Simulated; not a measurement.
Level of theory: DFT PBE, scalar-relativistic, plane waves, PAW, and for the lanthanide a 4f-in-core norm-conserving potential. All cells share a 660 eV cutoff and Γ-centred k meshes spaced at most about 0.3 Å⁻¹ (about 0.25 or finer for metals, 2π included). No spin polarisation in the final relaxations.

Temperature and zero-point effects are left out.

Two relaxed structures of Pr2BBr3:

1.

```
CELL_PARAMETERS angstrom
-3.04988 3.04988 5.55808
3.04988 -3.04988 5.55808
3.04988 3.04988 -5.55808
ATOMIC_POSITIONS crystal
Pr 0.76772 0.76772 0.00000
Pr 0.23228 0.23228 0.00000
B 0.00000 0.00000 0.00000
Br 0.75000 0.25000 0.50000
Br 0.50000 0.50000 0.00000
Br 0.25000 0.75000 0.50000
```

2.

```
CELL_PARAMETERS angstrom
6.67437 0.00000 0.00000
-3.33719 5.78018 0.00000
0.00000 0.00000 4.75180
ATOMIC_POSITIONS crystal
Pr 0.33333 0.66667 0.50000
Pr 0.66667 0.33333 0.50000
B 0.00000 0.00000 0.50000
Br 0.50000 0.50000 0.00000
Br 0.50000 0.00000 0.00000
Br 0.00000 0.50000 0.00000
```

Question: Which form is favoured at zero pressure, and by what margin per atom?

Answer: Cell 1 is lower, by 158 meV/atom. Cell 1 has space group I4/mmm (No. 139), 34.5 Å³/atom and no gap on its mesh; cell 2 has space group P6/mmm (No. 191), 30.6 Å³/atom and no gap. Counting B or Br atoms around Pr (for each partner element, those within 1.25 times its shortest distance or 1.15 times the sum of covalent radii, where it is the nearest in units of that sum or under 1.3), cell 1 and cell 2 both have Pr 6. The lower one is the more open, so pressure narrows the difference. Both come from invented guesses. A third cell relaxed alike, in R-3m, lies 25 meV/atom below the lower of the two.

Cells relaxed within their symmetry can be saddle points.

The lanthanide is trivalent by construction, without f bands, f moments or other valences.

Run times: 3 of the runs behind this (PBE cell relaxation; inputs of 6 atoms) took 4.5 to 19 min of wall time each, on one thread of Intel Xeon at 2.5 GHz (Skylake/Cascade Lake). Launch command: `dft run input.yaml --threads 1 --pin off --max-ram 2560MiB --backend cpu --events-out ev --progress --plain --runs-dir out`. The hosts were shared with other jobs. The program was a development build.
